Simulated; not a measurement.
**Relaxing an invented In2PtSe5 structure**

Theory: DFT PBE, scalar-relativistic, plane waves, PAW. Cutoff 420 eV, Gaussian smearing, Γ-centred meshes. Cell and atoms relax first on a coarse mesh, the cell is then made exact in the group found at 0.06 to 0.08 Å, and last on a converged mesh; the steps can't lower the symmetry of their start. No spin polarisation.

The guess for In2PtSe5 was made by a generator: species swapped into a database cell of Li5NCl2 (R-3m, No. 166), with Se on the Li sites, Pt on the N sites and In on the Cl sites. Lengths were set from tabulated atomic sizes, so they are only a guess.

```xyz
8
Lattice="2.1493 1.2409 11.2766 -2.1493 1.2409 11.2766 0.0000 -2.4819 11.2766" Properties=species:S:1:pos:R:3 pbc="T T T"
In    0.0000    0.0000    7.3825
In    0.0000    0.0000   26.4473
Pt    0.0000    0.0000    0.0000
Se    0.0000    0.0000   16.9149
Se    0.0000    0.0000   31.5608
Se    0.0000    0.0000    2.2691
Se    0.0000    0.0000   22.8143
Se    0.0000    0.0000   11.0155
```

The zero of energy is the elements' standard structures at the same level; no fitted shifts are applied.

Problem. Which structure results?

Solution. The symmetry stays R-3m (No. 166). The volume per atom grows by 17.4 %, from 22.6 to 26.5 Å³. The shortest distance goes from 2.27 Å (Pt–Se) to 2.56 Å (Pt–Se). The ratio c/a of the conventional cell changes by a factor of 1.57. Conventional cell: a = 3.905 Å, c = 48.141 Å. In is surrounded by 3 Se at 2.66 Å and 3 Se at 2.95 Å; Pt is surrounded by 6 Se at 2.56 Å; Se on a site of symmetry -3m has 6 In at 2.95 Å; Se on a site of symmetry 3m has 3 In at 2.66 Å; Se on a second site of symmetry 3m has 3 Pt at 2.56 Å.

```
In Pt Se
1.0
     1.95249    1.12727   16.04699
    -1.95249    1.12727   16.04699
     0.00000   -2.25454   16.04699
In Pt Se
2 1 5
Direct
  0.20613 0.20613 0.20613
  0.79387 0.79387 0.79387
  0.00000 0.00000 0.00000
  0.50000 0.50000 0.50000
  0.90193 0.90193 0.90193
  0.09807 0.09807 0.09807
  0.69206 0.69206 0.69206
  0.30794 0.30794 0.30794
```

Problem. How does it come out in energy, and is it a metal?

Solution. The formation energy is −0.43 eV/atom and the gap on the 12×12×12 mesh of the 8-atom cell is 0 eV (the bands overlap slightly).

Whether it is stable depends on the other phases of the system, which aren't compared here.

The last run used Gaussian smearing of 0.10 eV. No dispersion correction is applied, so the spacing and binding between layers, chains or molecules are poorly described. These runs have no spin–orbit coupling, which can matter for Pt. The zero gap may come from the functional, which often closes small gaps, or the cell may be a true semimetal. The reference form of Se is held partly by dispersion forces, which this level lacks. A structure relaxed within its symmetry needn't be a true minimum.

Wall time of the runs with 8 atoms in the input, where recorded: PBE single point (2 runs), 44 s each; PBE cell relaxation (3 runs), 55 s to 10 min each. They ran on one thread of Intel Xeon 6975P-C (Granite Rapids). Launch command: `dft run input.yaml --threads 1 --pin off --max-ram 2560MiB --backend cpu --events-out ev --progress --plain --runs-dir out`. This isn't a like-for-like benchmark. The hosts were shared, so the times are rough. The program was a development build.
